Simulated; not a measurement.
**NiF2, rutile type: one geometry, two states**

Aim: solve NiF2, rutile type (a structure type of another compound, with these elements put in) from each of its saved states, at one geometry and mesh, and see which is lowest and how they differ.

Method: DFT, r2SCAN, plane waves, PAW.

### Step 1. The system as given

Symmetry: P4_2/mnm, No. 136, tetragonal system. Conventional cell: a = 4.695 Å, b = 4.695 Å, c = 3.086 Å, α = 90.00°, β = 90.00°, γ = 90.00°. Around Ni (site symmetry mmm) lie 6 F at 2.02 Å. F (site symmetry m2m) has 3 Ni at 2.02 Å as nearest neighbours.

The coordinates stand in the input below.

The states: A, Ni1 down, Ni2 down (collinear spin); B, Ni1 up, Ni2 down (collinear spin). Each run reads its own saved solution as saved_state.

### Step 2. Run from state A

The input, input.yaml:

```yaml
crystal:
  lattice:
    - [4.6951195, 0.0, 0.0]
    - [0.0, 4.6951195, 0.0]
    - [0.0, 0.0, 3.08634468]
  atoms:
    - { symbol: Ni, position: [0.0, 0.0, 0.0], spin: -2.0 }
    - { symbol: Ni, position: [0.5, 0.5, 0.5], spin: -2.49 }
    - { symbol: F, position: [0.304, 0.304, 0.0], spin: 0.6 }
    - { symbol: F, position: [0.696, 0.696, 0.0], spin: 0.6 }
    - { symbol: F, position: [0.804, 0.196, 0.5], spin: 0.6 }
    - { symbol: F, position: [0.196, 0.804, 0.5], spin: 0.6 }
kpoints:
  mp_grid: { grid: [5, 5, 8], shift: [0, 0, 0] }
magnetization:
  spin_polarized: true
scf:
  occupations: { method: fermi_dirac, width: 0.0229 }
  lower_state_search: "off"
  max_iter: 200
hamiltonian:
  pseudopotentials: { kind: paw }
  xc: r2scan
basis:
  ecutwfc: 500
  fft_grid_basis: typed
output:
  forces: true
  stress: true
  eigenvalues: true
  bader: true
  populations: true
  elf: true
  write_potential: true
  volumetric_format: npy
  dos:
    e_range: [-12, 8]
    de: 0.05
    projected: { site_lists: { F: [F], Ni: [Ni] } }
checkpoint:
  read: saved_state
```

The log of the run (excerpt; [...] marks lines left out):

```text
Warning: RAYON_NUM_THREADS=1 ignored (pool sized by the plan → 1); use --threads N
[...]
Pseudopotentials: kind: paw
Pseudopotential: Ni, paw, valence charge 18, recommended cutoff 500 eV (meta_gga), Ni.paw
Pseudopotential: F, paw, valence charge 7, recommended cutoff 500 eV (meta_gga), F.paw
Functional definition: r2SCAN
[...]
Crystal: 6 atoms, lattice volume = 68.036 Å³
Basis set: ecut = 500 eV, 1723 PW (Γ), exchange–correlation on 144×144×96 points (64 copies of the dense FFT grid, shifted against one another)
Bands: 43, of which v1, the nominal top of the filled ones, is band 32 counted from 1 (31 counted from 0)
Symmetry: 8 space group operations
Space group: Cmmm (ITA 65), of the structure as read, at distance tolerance 4.1e-5 Å
Magnetic group: BNS 65.481 (UNI 579), of the structure as read, at distance tolerance 4.1e-5 Å
k-points: 45 of 200
[...]
Starting moments: Σ|m| = 6.89 μB on 6 of 6 sites; this step starts from the density that it was given
[...]
SCF iter   1: F=-14931.372088 eV  HF=-14929.454287 eV  |F-HF|=1.92e0  |Δ(HF+E_count)|=         —  Δρ=4.13e-2 (↑4.13e-2 ↓7.73e-3)  dr2=6.68e-2  dr2_τ=4.15e-2  dr2_m=2.82e-1  M=-4.000 μB ∫|m|=4.077 μB  β_m=0.30  ethr=1.03e-4  ⟨swp⟩=2.2  Hψ=22177  notcnv=0
[...]
spin=Collinear: Resta preconditioning applied to the charge; magnetization (m = ρ↑ − ρ↓) channel mixes plain (no charge-response kernel on spin).
[...]
Free energy (F): -14931.458689 eV
[...]
E sigma→0 (E₀):  -14931.458689 eV
Fermi energy:    7.371612 eV
[...]
--- Forces (eV/Å), atoms counted from 1 ---
  atom   1  Ni     0.00000000    -0.00000000     0.00000000
  atom   2  Ni     0.00000000     0.00000000     0.00000000
  atom   3  F     -0.00380155    -0.00380155     0.00000000
  atom   4  F      0.00380155     0.00380155     0.00000000
  atom   5  F     -0.00381082     0.00381082     0.00000000
  atom   6  F      0.00381082    -0.00381082     0.00000000
[...]
--- Stress (GPa, compression-positive) ---
       -3.041039      -0.000029       0.000000
       -0.000029      -3.041039       0.000000
        0.000000       0.000000      -2.582153
  P = ⅓ Tr σ = -2.8881 GPa (-28.881 kbar)
--- Band table (eV; the first three rows and the last of 90) ---
[...]
--- Löwdin populations: 6 sites ---
  site symbol       q [e]    m [muB]
     0     Ni     16.6081    -1.7515
     1     Ni     16.6081    -1.7515
     2      F      7.6504    -0.1229
     3      F      7.6504    -0.1229
     4      F      7.6504    -0.1229
     5      F      7.6504    -0.1229
  spilling = 0.002851 (of n_electrons = 64.000000)
--- Bader charges: 6 sites ---
  site symbol  charge [e]  shift [e]    m [muB]
     0     Ni      1.4895     0.0059    -1.7881
     1     Ni      1.4895     0.0059    -1.7881
     2      F     -0.7448     0.0030    -0.1060
     3      F     -0.7447     0.0030    -0.1060
     4      F     -0.7447     0.0030    -0.1060
     5      F     -0.7447     0.0030    -0.1060
  estimated error of the sums over rays = 2.0e-4 e
```

Run time: 56 s. Hardware: 1 thread of an x86-64 CPU, shared host; peak memory 0.74 GiB.

### Step 3. What state A looks like

States per cell by energy window, from dos.tsv and pdos.tsv (tetrahedra; eV from the Fermi level):

```tsv
from	to	total	up	down	F p	Ni d
-9.0	-8.0	0.76	0.08	0.68	0.59	0.10
-8.0	-7.0	5.33	1.74	3.58	4.03	1.02
-7.0	-6.0	6.41	3.05	3.36	5.45	0.81
-6.0	-5.0	6.77	4.20	2.58	5.98	0.72
-5.0	-4.0	4.73	2.93	1.80	4.41	0.29
-4.0	-3.0	2.68	0.00	2.68	0.31	2.33
-3.0	-2.0	7.07	0.55	6.52	1.35	5.67
-2.0	-1.0	6.25	5.45	0.79	0.77	5.45
-1.0	0.0	0.00	0.00	0.00	0.00	0.00
0.0	1.0	0.00	0.00	0.00	0.00	0.00
1.0	2.0	2.04	2.04	0.00	0.13	1.84
2.0	3.0	1.96	1.95	0.00	0.30	1.64
3.0	4.0	0.12	0.04	0.08	0.01	0.00
4.0	5.0	0.33	0.13	0.20	0.03	0.00
```

On the mesh the valence top lies at -1.25 eV and the conduction bottom at 1.25 eV on this scale.

Gathered by element (positive charge: electrons given up): Löwdin charges also hold the electrons that the projection spills.

```tsv
element	atoms	Bader charge (e)	Bader volume (Å³)	Löwdin charge (e)	Bader moment, size (μB)
Ni	2	+1.49	8.9	+1.39	1.79
F	4	-0.74	12.5	-0.65	0.11
```

The Löwdin projection spills 0.3 % of the electrons and depends on the orbitals chosen; where it disagrees with Bader's partition, neither is an observable.

The main site moments: Ni1 down, Ni2 down.

### Step 4. State B: the run

The input, input.yaml:

```yaml
crystal:
  lattice:
    - [4.6951195, 0.0, 0.0]
    - [0.0, 4.6951195, 0.0]
    - [0.0, 0.0, 3.08634468]
  atoms:
    - { symbol: Ni, position: [0.0, 0.0, 0.0], spin: 2.0 }
    - { symbol: Ni, position: [0.5, 0.5, 0.5], spin: -2.0 }
    - { symbol: F, position: [0.304, 0.304, 0.0] }
    - { symbol: F, position: [0.696, 0.696, 0.0] }
    - { symbol: F, position: [0.804, 0.196, 0.5] }
    - { symbol: F, position: [0.196, 0.804, 0.5] }
kpoints:
  mp_grid: { grid: [5, 5, 8], shift: [0, 0, 0] }
  band_path:
    path:
      - [0.0, 0.0, 0.0]
      - [0.0, 0.5, 0.0]
      - [0.5, 0.5, 0.0]
      - [0.0, 0.0, 0.0]
      - [0.0, 0.0, 0.5]
      - [0.0, 0.5, 0.5]
      - [0.5, 0.5, 0.5]
      - [0.0, 0.0, 0.5]
      - [0.0, 0.5, 0.0]
      - [0.0, 0.5, 0.5]
      - [0.5, 0.5, 0.0]
    npoints: 6
magnetization:
  spin_polarized: true
scf:
  occupations: { method: fermi_dirac, width: 0.0229 }
  lower_state_search: "off"
  max_iter: 200
hamiltonian:
  pseudopotentials: { kind: paw }
  xc: r2scan
basis:
  ecutwfc: 500
  fft_grid_basis: typed
output:
  forces: true
  stress: true
  eigenvalues: true
  bader: true
  populations: true
  elf: true
  write_potential: true
  volumetric_format: npy
  dos:
    e_range: [-12, 8]
    de: 0.05
    projected: { site_lists: { F: [F], Ni: [Ni] } }
checkpoint:
  read: saved_state
```

The log of the run (excerpt; [...] marks lines left out):

```text
Warning: RAYON_NUM_THREADS=1 ignored (pool sized by the plan → 1); use --threads N
[...]
[... 4 set-up lines as earlier in the session ...]
[...]
Crystal: 6 atoms, lattice volume = 68.036 Å³
Basis set: ecut = 500 eV, 1723 PW (Γ), exchange–correlation on 144×144×96 points (64 copies of the dense FFT grid, shifted against one another)
Bands: 41, of which v1, the nominal top of the filled ones, is band 32 counted from 1 (31 counted from 0)
[... 2 set-up lines as earlier in the session ...]
Magnetic group: BNS 136.498 (UNI 1158), of the structure as read, at distance tolerance 4.1e-5 Å
k-points: 45 of 200
[...]
  atom   6  F      0.02459537    -0.02459537     0.00000000
[...]
--- Stress (GPa, compression-positive) ---
       -3.214146      -0.000035       0.000000
       -0.000035      -3.214146       0.000000
        0.000000       0.000000      -3.388864
  P = ⅓ Tr σ = -3.2724 GPa (-32.724 kbar)
--- Band table (eV; the first three rows and the last of 90) ---
[...]
--- Löwdin populations: 6 sites ---
  site symbol       q [e]    m [muB]
     0     Ni     16.6161     1.7250
     1     Ni     16.6161    -1.7250
     2      F      7.6468    -0.0429
     3      F      7.6468    -0.0429
     4      F      7.6468     0.0429
     5      F      7.6468     0.0429
  spilling = 0.002825 (of n_electrons = 64.000000)
--- Bader charges: 6 sites ---
  site symbol  charge [e]  shift [e]    m [muB]
     0     Ni      1.4835     0.0059     1.7545
     1     Ni      1.4835     0.0059    -1.7545
     2      F     -0.7417     0.0030    -0.0364
     3      F     -0.7417     0.0030    -0.0364
     4      F     -0.7418     0.0030     0.0364
     5      F     -0.7417     0.0030     0.0364
  estimated error of the sums over rays = 1.9e-4 e
```

Wall time 56 s (1 thread of an x86-64 CPU, shared host); peak memory 0.74 GiB.

### Step 5. State B: levels and charges

Counts of states in windows (eV from the Fermi level; tetrahedra), total and projected:

```tsv
from	to	total	up	down	F p	Ni d
-9.0	-8.0	0.80	0.40	0.40	0.62	0.10
-8.0	-7.0	5.74	2.87	2.87	4.45	0.99
-7.0	-6.0	7.09	3.54	3.54	5.91	1.02
-6.0	-5.0	6.38	3.19	3.19	5.69	0.62
-5.0	-4.0	3.99	2.00	2.00	3.76	0.21
-4.0	-3.0	0.89	0.44	0.44	0.12	0.76
-3.0	-2.0	9.10	4.55	4.55	1.63	7.40
-2.0	-1.0	6.00	3.00	3.00	0.68	5.29
-1.0	0.0	0.00	0.00	0.00	0.00	0.00
0.0	1.0	0.00	0.00	0.00	0.00	0.00
1.0	2.0	2.98	1.49	1.48	0.30	2.58
2.0	3.0	1.03	0.52	0.52	0.14	0.88
3.0	4.0	0.13	0.07	0.07	0.01	0.00
4.0	5.0	0.35	0.17	0.17	0.03	0.00
```

On the mesh the valence top lies at -1.53 eV and the conduction bottom at 1.52 eV on this scale.

Gathered by element (positive charge: electrons given up): Löwdin charges also hold the electrons that the projection spills.

```tsv
element	atoms	Bader charge (e)	Bader volume (Å³)	Löwdin charge (e)	Bader moment, size (μB)
Ni	2	+1.48	9.0	+1.38	1.75
F	4	-0.74	12.5	-0.65	0.04
```

Löwdin charges rest on a small set of atomic orbitals that misses 0.3 % of the electrons, so they need not add up to the cell's charge and can differ from Bader's even in sign.

The main site moments: Ni1 up, Ni2 down.

### Step 6. The states side by side

```tsv
state	free energy (meV/atom)	largest site moment (μB)	size of the net moment (μB/cell)	gap (eV)	pressure (GPa)	largest force (eV/Å)	SCF cycles
A	10.0	1.74	4.00	2.50	-2.9	0.01	13
B	0.0	1.71	0.00	3.01	-3.3	0.03	12
```

**Reading.** State B wins by 10.0 meV per atom over A. Gaps that take in a band path and gaps read on the mesh alone aren't sampled alike. Every run converged, so convergence alone does not show that a state is the lowest.

Keep in mind: gaps of Fe, Co and Ni magnets can come out low on these datasets.
